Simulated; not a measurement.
All numbers below come from DFT PBE, scalar-relativistic, plane waves, PAW. All cells share a 420 eV cutoff and Γ-centred k meshes spaced at most about 0.3 Å⁻¹ (about 0.25 or finer for metals, 2π included). No spin polarisation.

All energies are static (0 K, no zero-point motion).

Compare these two cells of Al₂Cl, each relaxed at this level.

A.

```
Al Cl
1.0
     3.51933    0.00000    0.00000
     0.00000    3.51933    0.00000
     0.00000    0.00000   10.49579
Al Cl
4 2
Direct
  0.00000 0.50000 0.19641
  0.00000 0.50000 0.69641
  0.50000 0.00000 0.30359
  0.50000 0.00000 0.80359
  0.00000 0.00000 0.00000
  0.50000 0.50000 0.50000
```

B.

```
Al Cl
1.0
     3.06894    0.00000    0.00000
     0.00000    3.06894    0.00000
     0.00000    0.00000   12.79481
Al Cl
4 2
Direct
  0.50000 0.00000 0.77891
  0.00000 0.50000 0.22109
  0.00000 0.50000 0.92638
  0.50000 0.00000 0.07362
  0.00000 0.50000 0.65416
  0.50000 0.00000 0.34584
```

Question: Which would you expect to be lower, and how large is the difference?

Answer: B is lower, by 125 meV/atom. A has space group P4_2/nmc (No. 137), 21.7 Å³/atom and no gap on its mesh; B has space group P4/nmm (No. 129), 20.1 Å³/atom and no gap. Counting Cl atoms around Al (those within 1.25 times the shortest such distance or 1.15 times the sum of covalent radii; the shortest distance is added where it is long for a bond; a slash parts the counts of unlike sites), A has Al 2 from 2.7 Å and B has Al 1 from 3.5 Å/4 from 2.7 Å. Both come from invented guesses.

No dispersion correction is applied, so the spacing and binding between layers, chains or molecules are poorly described (P4/nmm), and this can change margins and order among such cells. Cells relaxed within their symmetry can be saddle points.

The preference for B, by 125 meV/atom, probably comes from better Al-Al bonding. Its coordinates describe a close-packed-like slab of aluminium four atomic layers thick, capped on both faces by chlorine. The inner Al atoms have only metal neighbours at bonding range, since their Cl contact at 3.5 Å is not a bond. In A, chlorine instead separates thin, puckered Al nets, so every Al atom touches Cl and the metallic network is cut into thinner pieces. With so little chlorine, most of the Al valence electrons remain in delocalised 3s-3p states, in line with the absence of a gap in either cell. The Al-Cl contacts of 2.7 Å are long in both, which suggests chloride shared among several metal atoms rather than localised two-centre bonds.

B thus looks like a first step towards separation into metal and chloride, the usual fate of aluminium subhalides. The ordering of these two cells does not show that Al₂Cl would survive against aluminium and AlCl₃.
